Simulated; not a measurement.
Computed with DFT PBE, scalar-relativistic, plane waves, PAW. All cells share a 420 eV cutoff and Γ-centred k meshes spaced at most about 0.3 Å⁻¹ (about 0.25 or finer for metals, 2π included). No spin polarisation.

These are static total energies at zero pressure.

Question: Order these relaxed structures of Cs3H by energy, lowest first, with the energy over the lowest of them.
1. Space group Fm-3m (No. 225), cubic, a = 10.726 Å. Cs on a site of symmetry m-3m is surrounded by 8 Cs at 4.64 Å and 6 H at 5.36 Å; Cs on a site of symmetry -43m has 4 Cs at 4.64 Å, 4 H at 4.64 Å and 6 Cs at 5.36 Å; around H lie 8 Cs at 4.64 Å and 6 Cs at 5.36 Å (long contacts).
2. Space group I4/mmm (No. 139), tetragonal, a = 8.724 Å, c = 8.776 Å. Cs on a site of symmetry mmm is surrounded by 2 H at 4.36 Å and 4 Cs at 4.36–4.39 Å; around Cs on a site of symmetry 4/mmm lie 4 Cs at 4.36 Å and 2 H at 4.39 Å; H has 6 Cs at 4.36–4.39 Å.
3. Space group Pm-3n (No. 223), cubic, a = 8.463 Å. Around Cs lie 2 Cs at 4.23 Å, 4 H at 4.73 Å and 8 Cs at 5.18 Å; H has 12 Cs at 4.73 Å (long contacts).

Answer: 3 (0 meV/atom), 1 (16 meV/atom), 2 (38 meV/atom). Forms: cell 3 A15 type, Pm-3n; cell 1 BiF3 (D0_3) type, Fm-3m; cell 2 I4/mmm. Counting Cs atoms around H (those within 1.25 times the shortest such distance or 1.15 times the sum of covalent radii; a plus sign parts nearer from farther groups; the shortest distance is added where it is long for a bond): cell 3 has H 12 from 4.7 Å; cell 1 has H 8+6 from 4.6 Å; cell 2 has H 6 from 4.4 Å. All come from invented guesses. The lowest form computed isn't among them: it has space group Pmmm (No. 47), 76.5 Å³/atom and lies 0.31 eV/atom below the best shown. Even the lowest of the cells shown lies +0.35 eV/atom against the elements.

The k mesh leaves some 4 meV/atom of noise in the energy of each metallic cell. With hydrogen, zero-point motion can shift such differences by 10 meV/atom or more. Cells relaxed within their symmetry can be saddle points. Some types were kept out of the candidates beforehand, so the set may lack a known form.
